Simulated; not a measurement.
**Sb, A15: geometry optimisation**

Theory: DFT, r2SCAN, plane waves (500 eV) with PAW, scalar-relativistic. The PAW files were generated under PBE, with cores re-solved for the functional.

k-point mesh 4×4×4, Fermi-Dirac smearing 0.1 eV, no spin polarisation. Cell and atoms relax.

Starting structure:

```cif
data_structure
_symmetry_space_group_name_H-M 'P 1'
_symmetry_Int_Tables_number 1
_cell_length_a 6.0135
_cell_length_b 6.0135
_cell_length_c 6.0135
_cell_angle_alpha 90.000
_cell_angle_beta 90.000
_cell_angle_gamma 90.000
_cell_volume 217.46
loop_
_atom_site_label
_atom_site_type_symbol
_atom_site_fract_x
_atom_site_fract_y
_atom_site_fract_z
_atom_site_occupancy
Sb1 Sb 0.00000 0.00000 0.00000 1
Sb2 Sb 0.50000 0.50000 0.50000 1
Sb3 Sb 0.25000 0.00000 0.50000 1
Sb4 Sb 0.75000 0.00000 0.50000 1
Sb5 Sb 0.50000 0.25000 0.00000 1
Sb6 Sb 0.50000 0.75000 0.00000 1
Sb7 Sb 0.00000 0.50000 0.25000 1
Sb8 Sb 0.00000 0.50000 0.75000 1
```

Problem. What cell does the relaxation end in?

Solution. Pm-3n with a = 6.058 Å; 27.79 Å³ per atom against 27.18 at the start (2.2 %).

Problem. How much energy does the relaxation gain?

Solution. 2.3 meV per atom.

Path of the relaxation (the plane waves are chosen anew near the end, which can shift the energy a little):

```json
{"step": "0", "E − E(final) (meV/atom)": "2.32", "V (Å³/atom)": "27.183", "P (GPa)": "1.29", "max force (eV/Å)": "0.000"}
{"step": "1", "E − E(final) (meV/atom)": "1.02", "V (Å³/atom)": "28.162", "P (GPa)": "-0.78", "max force (eV/Å)": "0.000"}
{"step": "2", "E − E(final) (meV/atom)": "0.04", "V (Å³/atom)": "27.785", "P (GPa)": "-0.03", "max force (eV/Å)": "0.000"}
{"step": "3", "E − E(final) (meV/atom)": "0.00", "V (Å³/atom)": "27.785", "P (GPa)": "-0.03", "max force (eV/Å)": "0.000"}
```

Cost: the r2SCAN relaxation behind this (8 atoms in its input) took 55 s (wall time) on 2 threads (processor not recorded). The program was a development build.
